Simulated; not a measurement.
Level of theory: DFT PBE, scalar-relativistic, plane waves, PAW. All cells share a 420 eV cutoff and Γ-centred k meshes spaced at most about 0.3 Å⁻¹ (about 0.25 or finer for metals, 2π included). No spin polarisation.

All energies are static (0 K, no zero-point motion).

Question: Order these relaxed structures of Si4B by energy, lowest first, with the energy over the lowest of them.
1.

Space group P6/mmm (No. 191). a = 5.092 Å, b = 5.092 Å, c = 3.848 Å, α = 90.00°, β = 90.00°, γ = 120.00°
```csv
atom,site,symmetry,x,y,z
Si,3f,mmm,0.5000,0.0000,0.0000
Si,1a,6/mmm,0.0000,0.0000,0.0000
B,1b,6/mmm,0.0000,0.0000,0.5000
```

2.

Space group I4/mmm (No. 139). a = 6.584 Å, b = 6.584 Å, c = 2.987 Å, α = 90.00°, β = 90.00°, γ = 90.00°
```tsv
atom	site	symmetry	x	y	z
Si	8j	m2m.	0.2384	0.5000	0.0000
B	2a	4/mmm	0.0000	0.0000	0.0000
```

Answer: 2 (0 meV/atom), 1 (575 meV/atom). Counting Si atoms around B (those within 1.25 times the shortest such distance or 1.15 times the sum of covalent radii, 1.27 where that leaves under three): cell 2 has B 8; cell 1 has B 2. Cell 2 holds Si–Si units of three or more atoms (shortest 2.44 Å); cell 1 holds Si–Si nets (shortest 2.55 Å). Both come from invented guesses. The lowest form computed isn't among them: it has Si and B ordered on diamond sites, space group I4_1/a (No. 88), 17.0 Å³/atom and lies 0.38 eV/atom below the best shown. Even the lowest of the cells shown lies +0.52 eV/atom against the elements.

Cells relaxed within their symmetry can be saddle points. Some structure types and database cells were kept out of the candidates from the start, so a known form may be missing.
